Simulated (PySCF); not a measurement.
CNH5, in a box:

```
CELL_PARAMETERS angstrom
12.00000 0.00000 0.00000
0.00000 11.00000 0.00000
0.00000 0.00000 12.00000
ATOMIC_POSITIONS crystal
C 0.44706 0.48455 0.48661
N 0.55755 0.53350 0.52201
H 0.40009 0.42590 0.54974
H 0.46408 0.43707 0.40584
H 0.39572 0.55997 0.47454
H 0.60574 0.46261 0.53931
H 0.54562 0.58359 0.59544
```

The cell isn't the ideal one: atoms moved at random, drawn with an rms of 0.05 Å.

Program: PySCF 2.14.0. Alike in all runs: task atomic charges; potentials or basis cc-pvdz (all-electron); no spin polarisation; cell atoms moved at random, drawn with an rms of 0.05 Å; k mesh 1 × 1 × 1; smearing fixed.

**Question.** Order these runs on this cell by their band gap on the k mesh, lowest first.
A. level PBE
B. level TPSSh+D4; three-body dispersion term yes; exxdiv ewald; three-centre integrals read from an earlier run's file
C. level LC-wPBE; exxdiv ewald; three-centre integrals read from an earlier run's file
D. level TASK; three-centre integrals read from an earlier run's file

**Answer.** A (5.99 eV), B (7.42 eV), D (8.59 eV), C (13.84 eV).

Caveats: this is a molecule in a periodic box at the Γ point, so its band gap is the HOMO-LUMO gap; the basis of atomic orbitals isn't converged, which shifts pressures, moduli and gaps.

Cost: 4 timed runs behind this (inputs of 7 atoms) took 7.3 to 57 s of wall time each, on 2 threads of Intel Xeon at 2.7 GHz. The hosts were shared, so the times are rough.
